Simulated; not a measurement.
Molecular dynamics on a 2×2×1 supercell (16 atoms) of LaLuN₂ (ordering on rocksalt), relaxed with r2SCAN. Forces come from r2SCAN: a Langevin thermostat at fixed volume, 300 K, steps of 2 fs. Spin polarisation is off, nuclei are classical, and the run is far too short for thermal averages. The structure comes from a prototype and may be hypothetical.

```yaml
crystal:
  lattice:
    - [7.1522227621, 0.0, 0.0]
    - [0.0, 7.1522227621, 0.0]
    - [0.0, 0.0, 5.0542413982]
  atoms:
    - { symbol: La, position: [0.0, 0.0, 0.0] }
    - { symbol: "N", position: [0.0, 0.0, 0.5] }
    - { symbol: Lu, position: [0.25, 0.25, 0.5] }
    - { symbol: "N", position: [0.25, 0.25, 0.0] }
    - { symbol: La, position: [0.0, 0.5, 0.0] }
    - { symbol: "N", position: [0.0, 0.5, 0.5] }
    - { symbol: Lu, position: [0.25, 0.75, 0.5] }
    - { symbol: "N", position: [0.25, 0.75, 0.0] }
    - { symbol: La, position: [0.5, 0.0, 0.0] }
    - { symbol: "N", position: [0.5, 0.0, 0.5] }
    - { symbol: Lu, position: [0.75, 0.25, 0.5] }
    - { symbol: "N", position: [0.75, 0.25, 0.0] }
    - { symbol: La, position: [0.5, 0.5, 0.0] }
    - { symbol: "N", position: [0.5, 0.5, 0.5] }
    - { symbol: Lu, position: [0.75, 0.75, 0.5] }
    - { symbol: "N", position: [0.75, 0.75, 0.0] }
kpoints:
  mp_grid: { grid: [2, 2, 4] }
hamiltonian:
  xc: r2scan
scf:
  occupations: { method: fermi_dirac, width: 0.026 }
md:
  ensemble: nvt_langevin
  temperature: 300
  timestep: 2.0
  n_steps: 20
  initial_velocities: maxwell_boltzmann
  seed: 103
```

Run as `dft run input.yaml --threads 4 --pin off --max-ram 3686MiB --backend cpu --events-out ev --progress --plain --runs-dir out`. It ended after 7.6 min on 4 threads of Intel(R) Xeon(R) Processor @ 2.50GHz (Skylake/Cascade Lake), with other jobs on the host; peak host memory 1.7 GiB.

| step | t (fs) | T (K) | free energy F from step 0 (meV/atom) | kinetic energy (meV/atom) | largest force (eV/Å) |
| --- | --- | --- | --- | --- | --- |
| 0 | 0 | 281 | 0.0 | 36.4 | 0.00 |
| 1 | 2 | 266 | 0.2 | 34.4 | 0.14 |
| 2 | 4 | 255 | 0.6 | 32.9 | 0.25 |
| 3 | 6 | 263 | 1.3 | 34.0 | 0.34 |
| 4 | 8 | 264 | 2.3 | 34.1 | 0.42 |
| 5 | 10 | 273 | 3.4 | 35.3 | 0.50 |
| 6 | 12 | 262 | 4.6 | 33.8 | 0.60 |
| 7 | 14 | 298 | 5.9 | 38.5 | 0.68 |
| 8 | 16 | 319 | 7.2 | 41.2 | 0.74 |
| 9 | 18 | 302 | 8.4 | 39.1 | 0.78 |
| 10 | 20 | 298 | 9.5 | 38.5 | 0.81 |
| 11 | 22 | 278 | 10.6 | 36.0 | 0.86 |
| 12 | 24 | 277 | 11.5 | 35.8 | 0.92 |

The temperature starts at 281 K, is lowest at step 2 (255 K, 4 fs) and ends at 277 K. By the last step the atoms have moved 0.11 Å in the root mean square, the drift of the whole cell taken out, 0.21 Å at most. The job's limit cut the run after 12 of 20 steps.

Positions (Å) and forces (eV/Å) at step 12:
```
La  -0.051   0.017   0.032     0.840  -0.153  -0.239
N   -0.200   0.090   2.530     0.147  -0.039  -0.044
Lu   1.759   1.795   2.523    -0.283   0.246   0.241
N    1.723   1.833  -0.001     0.238  -0.176  -0.124
La   0.038   3.626  -0.035    -0.573  -0.195   0.272
N    0.194   3.622   2.465    -0.424   0.031   0.256
Lu   1.816   5.334   2.550     0.426  -0.389   0.373
N    1.840   5.296  -0.063     0.083   0.616  -0.316
La   3.581  -0.017   0.031    -0.778   0.464  -0.169
N    3.449  -0.077   2.554     0.335   0.545  -0.276
Lu   5.358   1.737   2.556     0.310   0.326   0.453
N    5.471   1.817  -0.075    -0.666  -0.243  -0.370
La   3.568   3.577   0.042     0.421  -0.407  -0.179
N    3.617   3.651   2.581     0.044  -0.068  -0.416
Lu   5.347   5.397   2.509    -0.358  -0.062   0.556
N    5.290   5.472  -0.037     0.237  -0.496  -0.017
```
